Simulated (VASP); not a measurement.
**VASP 6.6.1 run: GeSe**

INCAR

```
GGA = PE
ISIF = 2
ENCUT = 520
SIGMA = 0.1
PREC = Accurate
LCHARG = .FALSE.
LREAL = .FALSE.
LASPH = .TRUE.
NBANDS = 17
LWAVE = .FALSE.
NELM = 120
ISMEAR = 0
NSW = 0
EDIFF = 0.001
IBRION = -1
```

KPOINTS

```
KPOINTS created by Atomic Simulation Environment
0
Gamma
8 8 8
0 0 0
```

POSCAR

```
Ge Se
 1.0000000000000000
     0.0000000000000000    2.9233261879999999    2.9233261879999999
     2.9233261879999999    0.0000000000000000    2.9233261879999999
     2.9233261879999999    2.9233261879999999    0.0000000000000000
 Ge  Se
   1   1
Cartesian
  0.0000000000000000  0.0000000000000000  0.0000000000000000
  2.9233261879999999  2.9233261879999999  2.9233261879999999
```

The recommended PBE PAW datasets give the neutral cell 20 valence electrons.

Command

```
mpirun -np 1 vasp_std
```

**Question.** How does this run end, and what does it give?

**Answer.** It converged. Results: gap between bands v and c on the k mesh 0.22 eV; least direct gap on the k mesh 0.22 eV; pressure -4.7 GPa. Band v is the last that the valence electrons fill when counted band by band, and c is the next.

OSZICAR

```
N       E                     dE             d eps       ncg     rms          rms(c)
DAV:   1     0.114421980528E+03    0.11442E+03   -0.10121E+04  1102   0.229E+03
DAV:   2     0.603024251208E+01   -0.10839E+03   -0.10395E+03  1066   0.435E+02
DAV:   3    -0.812663316721E+01   -0.14157E+02   -0.14054E+02  1089   0.101E+02
DAV:   4    -0.852876282392E+01   -0.40213E+00   -0.40190E+00  1261   0.168E+01
DAV:   5    -0.853414321029E+01   -0.53804E-02   -0.53800E-02  1151   0.234E+00    0.261E+00
DAV:   6    -0.837527621230E+01    0.15887E+00   -0.45884E-01  1391   0.396E+00    0.147E+00
DAV:   7    -0.837758510972E+01   -0.23089E-02   -0.59990E-02  1106   0.118E+00    0.819E-01
DAV:   8    -0.838013440652E+01   -0.25493E-02   -0.94484E-03  1271   0.106E+00    0.167E-01
DAV:   9    -0.837974981725E+01    0.38459E-03   -0.16183E-03   742   0.416E-01
   1 F= -.83797498E+01 E0= -.83796169E+01  d E =-.265782E-03
```

Standard output (part)

```
POSCAR found type information on POSCAR GeSe
 POSCAR found :  2 types and       2 ions
 LDA part: xc-table for (Slater+PW92), standard interpolation
 POSCAR, INCAR and KPOINTS ok, starting setup
 WAVECAR not read
 entering main loop
```

On sound settings PBE gives a gap of 0.22 eV on its mesh and a pressure of -4.5 GPa for the intended cell.

Run time: the VASP run behind this (2 atoms in its input) took 9.5 s on one MPI rank of Intel Xeon Platinum 8488C. The host was shared with other jobs, which can slow a run.
